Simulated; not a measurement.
Theory: DFT PBE, scalar-relativistic, plane waves, PAW. All cells share a 420 eV cutoff and Γ-centred k meshes spaced at most about 0.3 Å⁻¹ (about 0.25 or finer for metals, 2π included). No spin polarisation in the final relaxations.

Temperature and zero-point effects are left out. All come from trial cells, and lower structures may exist.

Question: Which of these relaxed structures of La2F3 is the lowest in energy?
1.

```cif
data_structure
_symmetry_space_group_name_H-M 'P-3m1'
_symmetry_Int_Tables_number 164
_cell_length_a 3.8247
_cell_length_b 3.8247
_cell_length_c 6.9757
_cell_angle_alpha 90.000
_cell_angle_beta 90.000
_cell_angle_gamma 120.000
_cell_volume 88.37
loop_
_atom_site_label
_atom_site_type_symbol
_atom_site_symmetry_multiplicity
_atom_site_Wyckoff_symbol
_atom_site_fract_x
_atom_site_fract_y
_atom_site_fract_z
_atom_site_occupancy
La1 La 2 d 0.66667 0.33333 0.78675 1
F1 F 2 d 0.66667 0.33333 0.39395 1
F2 F 1 a 0.00000 0.00000 0.00000 1
```

2.

```cif
data_structure
_symmetry_space_group_name_H-M 'I4/mmm'
_symmetry_Int_Tables_number 139
_cell_length_a 3.4011
_cell_length_b 3.4011
_cell_length_c 14.4792
_cell_angle_alpha 90.000
_cell_angle_beta 90.000
_cell_angle_gamma 90.000
_cell_volume 167.49
loop_
_atom_site_label
_atom_site_type_symbol
_atom_site_symmetry_multiplicity
_atom_site_Wyckoff_symbol
_atom_site_fract_x
_atom_site_fract_y
_atom_site_fract_z
_atom_site_occupancy
La1 La 4 e 0.50000 0.50000 0.38232 1
F1 F 2 b 0.50000 0.50000 0.00000 1
F2 F 4 e 0.00000 0.00000 0.30715 1
```

3.

```cif
data_structure
_symmetry_space_group_name_H-M 'P321'
_symmetry_Int_Tables_number 150
_cell_length_a 4.9328
_cell_length_b 4.9328
_cell_length_c 6.6421
_cell_angle_alpha 90.000
_cell_angle_beta 90.000
_cell_angle_gamma 120.000
_cell_volume 139.97
loop_
_atom_site_label
_atom_site_type_symbol
_atom_site_symmetry_multiplicity
_atom_site_Wyckoff_symbol
_atom_site_fract_x
_atom_site_fract_y
_atom_site_fract_z
_atom_site_occupancy
La1 La 2 d 0.33333 0.66667 0.24252 1
F1 F 3 e 0.33144 0.33144 0.00000 1
```

4.

```cif
data_structure
_symmetry_space_group_name_H-M 'P4/mmm'
_symmetry_Int_Tables_number 123
_cell_length_a 3.7356
_cell_length_b 3.7356
_cell_length_c 8.1711
_cell_angle_alpha 90.000
_cell_angle_beta 90.000
_cell_angle_gamma 90.000
_cell_volume 114.03
loop_
_atom_site_label
_atom_site_type_symbol
_atom_site_symmetry_multiplicity
_atom_site_Wyckoff_symbol
_atom_site_fract_x
_atom_site_fract_y
_atom_site_fract_z
_atom_site_occupancy
La1 La 2 g 0.00000 0.00000 0.71944 1
F1 F 2 e 0.50000 0.00000 0.50000 1
F2 F 1 a 0.00000 0.00000 0.00000 1
```

Answer: 1. It has the La2O3 (A sesquioxide) type, space group P-3m1 (No. 164); the next, 4, with space group P4/mmm (No. 123), lies 69 meV/atom higher. Counting F atoms around La (those within 1.25 times the shortest such distance or 1.15 times the sum of covalent radii, 1.27 where that leaves under three; a plus sign parts nearer from farther groups), the lowest has La 7 and the next has La 1+4.

In P-3m1, P4/mmm, P321, I4/mmm an odd number of electrons in the primitive cell allows no gap without spin; a larger cell or a magnetic state could open one. A magnetic state wasn't ruled out in cells without spin, among them P-3m1, P4/mmm, P321, I4/mmm. Cells relaxed within their symmetry can be saddle points. Some structure types and database cells were kept out of the candidates from the start, so a known form may be missing.

Timing: 4 of the runs behind this (PBE cell relaxation; inputs of 5 atoms) took 2.8 to 11 min of wall time each, on one thread of Intel Xeon at 2.5 GHz (Skylake/Cascade Lake). Launch command: `dft run input.yaml --threads 1 --pin off --max-ram 2560MiB --backend cpu --events-out ev --progress --plain --runs-dir out`. The hosts were shared with other jobs. The program was a development build.
